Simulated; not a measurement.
## Computed properties of Li₃P (BiF3 type)

All numbers come from a plane-wave code. The cell comes from a prototype generator: it can be a known phase or a hypothetical one. Spin polarisation is off.

Structure: Li₃P built on the BiF3 prototype, at its r2SCAN minimum. It is cubic, Fm-3m (No. 225); conventional cell a = 5.931 Å, 13.04 Å³ an atom. Li is surrounded by 4 Li at 2.57 Å and 4 P at 2.57 Å; Li is surrounded by 8 Li at 2.57 Å and 6 P at 2.97 Å; P is surrounded by 14 Li at 2.57–2.97 Å.

```
Li P
1.0
     0.00000    2.96558    2.96558
     2.96558    0.00000    2.96558
     2.96558    2.96558    0.00000
Li P
3 1
Direct
  0.25000 0.25000 0.25000
  0.75000 0.75000 0.75000
  0.50000 0.50000 0.50000
  0.00000 0.00000 0.00000
```

Relaxed lattice by functional, symmetry kept:
```tsv
functional	k mesh	a (Å)	volume (Å³/atom)
PBE	8×8×8	5.935	13.07
r2SCAN	6×6×6	5.931	13.04
PBEsol	6×6×6	5.892	12.79
LDA	6×6×6	5.801	12.20
HSE06	4×4×4	5.905	12.87
```

On this one geometry the levels give:
```tsv
level	k mesh	gap (eV)	kind	edges	least direct gap (eV)	rough cost
LDA	8×8×8	1.45	indirect	K–Γ (0.83) → X	3.22	2 core-seconds
PBE	8×8×8	1.51	indirect	K–Γ (0.80) → X	3.29	2.9 core-seconds
r2SCAN	8×8×8	1.93	indirect	K–Γ (0.83) → X	4.01	4 core-seconds
r2SCANh	6×6×6	2.38	indirect	K–Γ (0.83) → X	4.49	2.7 core-minutes
HSE06	6×6×6	2.15	indirect	K–Γ (0.83) → X	4.16	2.1 core-minutes
DDH-PBE0	6×6×6	2.18	indirect	K–Γ (0.83) → X	4.09	2.4 core-minutes
PBE0	6×6×6	2.81	indirect	K–Γ (0.83) → X	4.83	2.2 core-minutes
r2SCAN0	6×6×6	3.07	indirect	K–Γ (0.83) → X	5.23	2.6 core-minutes
G0W0@PBE (155 empty bands, 120 eV, 4×4×4)	4×4×4	2.29	–	Γ → X (mesh)	–	23 core-seconds
G0W0@PBE (386 empty bands, 220 eV, 4×4×4)	4×4×4	2.38	–	Γ → X (mesh)	–	3 core-minutes
```
PBE: smearing of 0.02 eV; the others have fixed occupations.
Wave cutoffs: 420 eV, 500 eV (r2SCAN, r2SCANh, r2SCAN0).
Points off the special ones are mesh points or PBE's searched band edges, reused at the other levels.
The G0W0 gap is PBE's gap over the path plus the quasiparticle shift read on the mesh. G0W0 values are finite-basis, finite-mesh values.
Costs come from shared machines and give only the order; PBE's includes the band path. The runs had 2 threads of Arm Neoverse V1 (shared host).

The HSE06 gap is indirect, 2.15 eV (K–Γ (0.83 of the way from K) to X), below the direct gap of 4.16 eV at Γ.

Set against the finite-basis gap of 2.38 eV from G0W0@PBE (386 empty bands, 220 eV, 4×4×4), PBE's least gap plus the shift on the mesh, where the gap is 2.37 eV, the closest functional is r2SCANh, which differs by 0.00 eV. The others: DDH-PBE0 -0.20, HSE06 -0.23, PBE0 +0.43, r2SCAN -0.45, r2SCAN0 +0.69, PBE -0.87, LDA -0.93 eV. The yardstick still moved by +0.09 eV in its last step of bands and cutoff, so this order can change. r2SCAN covers 66 % of the step from PBE to HSE06. All these functionals give a gap of the same kind, indirect.

r2SCAN (ground state on 6×6×6): The clamped-ion dielectric constant comes out as 6.77 in all directions. Born charges, averaged over directions: Li +0.74 to +1.30, P -2.78 e. PBE (ground state on 6×6×6): ε∞: 7.60 in all directions. Born charges, averaged over directions: Li +0.72 to +1.31, P -2.76 e.

On the PBEsol cell (a = 5.892 Å), with PBEsol: The zone-centre optical frequencies run from 219 to 421 cm⁻¹, none imaginary (the rest of the zone wasn't tested). With the long-range field the highest mode reaches 435 cm⁻¹. The program warns that the force constants, and all that is formed from them, aren't settled on this k mesh. The clamped-ion dielectric constant comes out as 7.64 in all directions. With the ions relaxed, ε⁰ is 19.4 in all directions. Born charges, averaged over directions: Li +0.71 to +1.29, P -2.71 e.

The meshes of the hybrids are coarse, so their gaps aren't converged to the digits shown.
